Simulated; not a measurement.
**CsCl-type CsBr**

Computed with an electronic-structure code (plane waves, PAW, 420 eV cutoff): PBE, scalar-relativistic, no spin polarisation, Γ-centred 6×6×3 mesh, 0.05 eV Gaussian smearing; PAW files: the program's generated set soft_2.

```
CELL_PARAMETERS angstrom
4.38881 0.00000 0.00000
0.00000 4.38881 0.00000
0.00000 0.00000 8.77762
ATOMIC_POSITIONS crystal
Cs 0.00000 0.00000 0.00000
Br 0.50000 0.50000 0.25000
Cs 0.00000 0.00000 0.50000
Br 0.50000 0.50000 0.75000
```

The compound is reported in the structure type of the start.

The cell above (space group Pm-3m at a tolerance of 0.05 Å) comes from a relaxation within its symmetry on a finer mesh. All atoms were then moved at random (spread 0.05 Å) and the cell was relaxed without symmetry.

Task: What does it relax into?

Result: It returns: the energy ends within 0.1 meV/atom of the undisturbed cell and space group Pm-3m is found again (tolerance 0.05 Å). The test covers only distortions that fit this cell.

 Scalar-relativistic only: spin–orbit splittings of the heavy atoms' levels are missing.

Wall times with 4 atoms in the input, where recorded: PBE single point, 1.8 s; PBE cell relaxation, 31 s. They ran on 2 threads of Arm Neoverse V2. Each time covers all that its run computed. The hosts were shared, so the times are rough. The program was a development build.
